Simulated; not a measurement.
# Relaxing an invented YF4 structure

All numbers below come from an electronic-structure code, DFT PBE, scalar-relativistic, plane waves, PAW. Cutoff 420 eV, Gaussian smearing, Γ-centred meshes. Cell and atoms relax first on a coarse mesh and then on a finer one. In between, the cell is made exact in the group found at 0.06 Å. In metals the finer mesh still leaves noise of several meV/atom or more. The steps can't lower the symmetry of their start. No spin polarisation.

Recipe of this trial structure of YF4: random cell by space group and Wyckoff sites (F-43m, No. 216). Lengths were set from tabulated atomic sizes, so they are only a guess.

```
Y F
1.0
     0.00000    3.25358    3.25358
     3.25358    0.00000    3.25358
     3.25358    3.25358    0.00000
Y F
1 4
Direct
  0.75000 0.75000 0.75000
  0.57790 0.57790 0.57790
  0.57790 0.57790 0.26631
  0.57790 0.26631 0.57790
  0.26631 0.57790 0.57790
```

Energies over the elements count from the elements' standard structures at the same level (F₂ as a molecule), with no fitted energy shifts.

Task: Describe the relaxed structure.

Result: The symmetry stays F-43m (No. 216). The volume per atom grows by 177.5 %, from 13.8 to 38.2 Å³. The shortest distance goes from 1.43 Å (F–F) to 2.06 Å (Y–F). The energy falls by about 6.0 eV/atom (the start's value is from the coarse mesh). The end is written in a standard setting, so origin, axes and order of atoms can differ from the start's. Conventional cell: a = 9.144 Å. Y has 4 F at 2.06 Å; around F lies 1 Y at 2.06 Å.

```cif
data_structure
_symmetry_space_group_name_H-M 'F-43m'
_symmetry_Int_Tables_number 216
_cell_length_a 9.1439
_cell_length_b 9.1439
_cell_length_c 9.1439
_cell_angle_alpha 90.000
_cell_angle_beta 90.000
_cell_angle_gamma 90.000
_cell_volume 764.53
loop_
_atom_site_label
_atom_site_type_symbol
_atom_site_symmetry_multiplicity
_atom_site_Wyckoff_symbol
_atom_site_fract_x
_atom_site_fract_y
_atom_site_fract_z
_atom_site_occupancy
Y1 Y 4 c 0.25000 0.25000 0.25000 1
F1 F 16 e 0.61984 0.11984 0.88016 1
```

Task: How does it come out in energy, and is it a metal?

Result: The energy over the elements is −2.65 eV/atom and the gap on the 8×8×8 mesh of the 5-atom cell is 0 eV (a metal).

The last run used Gaussian smearing of 0.10 eV. Weakly bound directions are ill-defined at this level, which has no dispersion term. An odd number of electrons in the primitive cell allows no gap without spin; a larger cell or a magnetic state could open one. The cell is a metal run without spin; a magnetic state may lie lower. A structure relaxed within its symmetry needn't be a true minimum. In all, the 4 runs took 56 s on 1 thread of AMD EPYC 9R45 96-Core Processor (Zen 5), with other jobs on the host. Another cell of YF4 relaxed alike but with spin, in Im-3m, lies 0.50 eV/atom lower, so this cell isn't the stable form at this level.
